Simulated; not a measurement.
**Orderings of Ta5Ti3 on the bcc lattice**

All numbers below come from DFT PBE, scalar-relativistic, plane waves, PAW. All cells share a 420 eV cutoff and Γ-centred k meshes spaced about 0.3 Å⁻¹ or finer (0.25 for metals, 2π included). No spin polarisation.

All energies are static (0 K, no zero-point motion). Each row is a relaxed arrangement of Ti and Ta on shared sites of the bcc type. The column n gives the unlike atoms among the 8 nearest shared sites, averaged over those sites; energies count from the lowest row.

```json
{"row": "1", "space group": "Cmmm (No. 65)", "source": "invented", "atoms": "8", "n (of 8)": "1.00", "V (Å³/atom)": "17.91", "gap on mesh (eV)": "0", "ΔE (meV/atom)": "0.0"}
{"row": "2", "space group": "P4/mmm (No. 123)", "source": "invented", "atoms": "8", "n (of 8)": "2.00", "V (Å³/atom)": "17.92", "gap on mesh (eV)": "0", "ΔE (meV/atom)": "?"}
{"row": "3", "space group": "Im-3m (No. 229)", "source": "invented", "atoms": "8", "n (of 8)": "6.00", "V (Å³/atom)": "17.76", "gap on mesh (eV)": "0", "ΔE (meV/atom)": "27.0"}
{"row": "4", "space group": "P4/mmm (No. 123)", "source": "invented", "atoms": "8", "n (of 8)": "6.00", "V (Å³/atom)": "17.82", "gap on mesh (eV)": "0", "ΔE (meV/atom)": "34.2"}
```

The cell of row 2:

```yaml
crystal:
  lattice:
    - [3.30479, 0.00000, 0.00000]
    - [0.00000, 3.30479, 0.00000]
    - [0.00000, 0.00000, 13.12472]
  atoms:
    - { symbol: Ti, position: [0.50000, 0.50000, 0.62423] }
    - { symbol: Ti, position: [0.50000, 0.50000, 0.37577] }
    - { symbol: Ti, position: [0.00000, 0.00000, 0.50000] }
    - { symbol: Ta, position: [0.00000, 0.00000, 0.74663] }
    - { symbol: Ta, position: [0.00000, 0.00000, 0.25337] }
    - { symbol: Ta, position: [0.00000, 0.00000, 0.00000] }
    - { symbol: Ta, position: [0.50000, 0.50000, 0.87202] }
    - { symbol: Ta, position: [0.50000, 0.50000, 0.12798] }
```

Question: Estimate the missing energy, and say where the row ranks.

Answer: 4.1 meV/atom, level, within the noise, with row 1 and below row 3. The energy rises with n on the whole, though n alone doesn't fix it. Row 2: Around Ti on a site of symmetry 4mm lie 4 Ta at 2.84 Å, 4 Ti at 2.85 Å, 1 Ta at 3.25 Å and 5 Ti at 3.26–3.30 Å; Ti on a site of symmetry 4/mmm has 8 Ti at 2.85 Å, 2 Ta at 3.24 Å and 4 Ti at 3.30 Å; Ta on a site of symmetry 4mm is surrounded by 4 Ti at 2.84 Å, 4 Ta at 2.86 Å, 1 Ti at 3.24 Å and 5 Ta at 3.30–3.33 Å; Ta on a site of symmetry 4/mmm is surrounded by 8 Ta at 2.88 Å and 6 Ta at 3.30–3.33 Å; 1 more site not described.

For metals, differences of a few meV/atom aren't resolved. These runs have no spin–orbit coupling, which can matter for Ta. The one arrangement computed on the fcc type lies 82 meV/atom higher than the lowest row. Only small cells were tried; in real samples the shared sites are often disordered. Some types were kept out of the candidates beforehand, so the set may lack a known form.

Time and hardware: 10 of the runs behind this (PBE cell relaxation; inputs of 8 atoms) took 9.9 s to 3.6 min of wall time each (median 54 s), on one thread of Intel Xeon Platinum 8259CL (Skylake/Cascade Lake). Launch command: `dft run input.yaml --threads 1 --pin off --max-ram 2560MiB --backend cpu --events-out ev --progress --plain --runs-dir out`. The hosts were shared, so the times are rough. The program was a development build.
